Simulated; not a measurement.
AgI (rocksalt), relaxed with r2SCAN: 3 runs, each a construction of maximally localised Wannier functions. It is cubic, Fm-3m (No. 225); conventional cell a = 6.125 Å, 28.72 Å³ an atom. Around Ag lie 6 I at 3.06 Å; around I lie 6 Ag at 3.06 Å. (Calculated; spin-unpolarised; the phase may be known or hypothetical.)

```xyz
2
Lattice="0.0000 3.0626 3.0626 3.0626 0.0000 3.0626 3.0626 3.0626 0.0000" Properties=species:S:1:pos:R:3 pbc="T T T"
Ag    0.0000    0.0000    0.0000
I     3.0626    3.0626    3.0626
```

Windows count from the top of the filled bands; a dash means that no such window was set (without an outer window there is no disentanglement). Rows marked drawn have settings drawn at random (some not listed).

| functional | SCF mesh | trial orbitals | functions | mesh | window (eV) | frozen (eV) | settings | Ω total (Å²) | Ω invariant (Å²) | largest spread (Å²) | least projectability | interpolation miss of the model's filled bands (eV, to the nearest computed level) |
| --- | --- | --- | --- | --- | --- | --- | --- | --- | --- | --- | --- | --- |
| PBE | 6×6×6 | Ag d, I p | 8 | 6×6×6 | – | – | chosen | 12.01 | 11.61 | 2.65 | 0.85 | 0.047 |
| r2SCAN | 6×6×6 | Ag d, I p | 8 | 6×6×6 | – | – | chosen | 11.52 | 11.20 | 2.53 | 0.87 | 0.031 |
| PBE | 6×6×6 | Ag d | 5 | 6×6×6 | -11.9 to +17.9 | – | drawn | 3.07 | 3.07 | 0.62 | 0.91 | 0.547 |

1 of the rows take their functions from a window without a frozen part or with a poor projection: such a subspace needn't follow the bands named, so its spread can't be set beside the others.

A dash in the last column means that the miss wasn't evaluated.

No spin-orbit coupling is included; it can move band edges with weight on the heavy atoms by tenths of an eV.

Run times: 3 timed runs behind this (inputs of 2 atoms) took 1.9 to 5 s of wall time each, on 4 threads of Arm Neoverse V1. Launch command: `dft run input.yaml --threads 4 --pin off --max-ram 3686MiB --backend cpu --events-out ev --progress --plain --runs-dir out`. The hosts were shared, and the program was a development build.
